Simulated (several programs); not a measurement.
## GaSb (wurtzite) from semi-empirical methods to plane-wave DFT

Wurtzite GaSb, relaxed with r2SCAN in the unnamed code, was computed with several methods. The symmetry is P6_3mc (No. 186, hexagonal); a = 4.324 Å, c = 7.120 Å in the conventional setting, 28.82 Å³ an atom. Ga is surrounded by 4 Sb at 2.65–2.66 Å; Sb is surrounded by 4 Ga at 2.65–2.66 Å. The calculation is spin-unpolarised, and the structure need not be a phase that has been made.

```
Ga Sb
1.0
     4.32364    0.00000    0.00000
    -2.16182    3.74438    0.00000
     0.00000    0.00000    7.11996
Ga Sb
2 2
Direct
  0.33333 0.66667 0.00045
  0.66667 0.33333 0.50045
  0.33333 0.66667 0.37455
  0.66667 0.33333 0.87455
```

Gaps and times are for a single point on this cell; volume and bulk modulus come from each method's own relaxation or energy curve at fixed shape, which is too stiff where a cell has free coordinates or axes. Times are rough, from shared hosts (Arm Neoverse N1), and each method has its own mesh and cell size. A dagger marks a closed or tiny gap in a crystal that DFT finds insulating: a failure of the method or a wrong SCF state. A double dagger marks a value from a curve with shape and coordinates held. PM7 (MOPAC): levels, charges or heat of formation failed a check of plausibility, so no values are given. PM6 (MOPAC), PM7 (MOPAC), GFN1-xTB (tblite), GFN2-xTB (tblite) treat a cluster of cells at its zone centre, which samples few k points: where these miss a band edge, the gap comes out too large for that reason alone. Gaps from k meshes are read at a limited set of points (mesh, symmetry points, PBE's band edges), so each method's own least gap may be somewhat smaller. xTB and the PM methods were fitted mostly to molecules, and can miss a solid's gap by electronvolts. Minimal bases can be far off for gaps. Times of the plane-wave rungs are withheld (a dash), since they come from other jobs, hosts and meshes; the meshes of hybrids and Hartree-Fock don't converge their gaps to the digits shown. d marks a direct gap, i an indirect one (no mark: not told apart), a dash a value that wasn't computed or didn't pass its checks.

| method | kind | gap (eV) | own volume (Å³/atom) | bulk modulus (GPa) | atoms computed | processor time |
| --- | --- | --- | --- | --- | --- | --- |
| PBEsol | semilocal | – | 28.53 | – | 4 | – |
| light PBE (260 eV, its own mesh) | light plane-wave | 0 | – | – | 4 | 6 s |
| GFN1-xTB (tblite) | tight binding | 0.00† | 29.93‡ | 56‡ | cluster | – |
| PBE/SZV (CP2K) | small basis | 0.32 d | 30.28‡ | 47‡ | 4 | – |
| PM6 (MOPAC) | semi-empirical | 6.64 | – | – | cluster | – |
| GFN2-xTB (tblite) | tight binding | 2.01 | – | – | cluster | – |
| PM7 (MOPAC) | semi-empirical | – | – | – | cluster | – |
| PBE/single zeta (GPAW) | small basis | 0.00† | – | – | 4 | – |
| PBE | semilocal | 0 | 30.03 | 44‡ | 4 | – |
| LDA | semilocal | 0 | 27.63 | – | 4 | – |
| PBE/DZVP (CP2K) | small basis | 0.02 d | 30.41‡ | 40‡ | 4 | – |
| r2SCAN | semilocal | 0.41 d | 28.82 | 53‡ | 4 | – |
| PBE+SOC | semilocal | 0 | – | – | 4 | – |
| HSE06 | hybrid | 0.70 d | 28.88 | – | 4 | – |
| PBE0 | hybrid | 1.29 d | – | – | 4 | – |

Against HSE06 (0.70 eV) and with closed or daggered gaps left aside, the nearest gap at the points sampled is that of r2SCAN (-0.30 eV) and the farthest that of PM6 (MOPAC) (+5.94 eV). HSE06 is only a yardstick of convenience, and nearness to it can be luck.

Volumes against r2SCAN's: PBEsol -1.0 %, PBE +4.2 %, LDA -4.1 %, HSE06 +0.2 %.

With PBE the bands overlap or touch, or nearly. Semilocal functionals can close a real gap, so this doesn't show a metal; small gaps of other methods may in turn close between the points read or with spin-orbit coupling, and the solid may be a semimetal.

Only the rows marked +SOC include spin-orbit coupling.
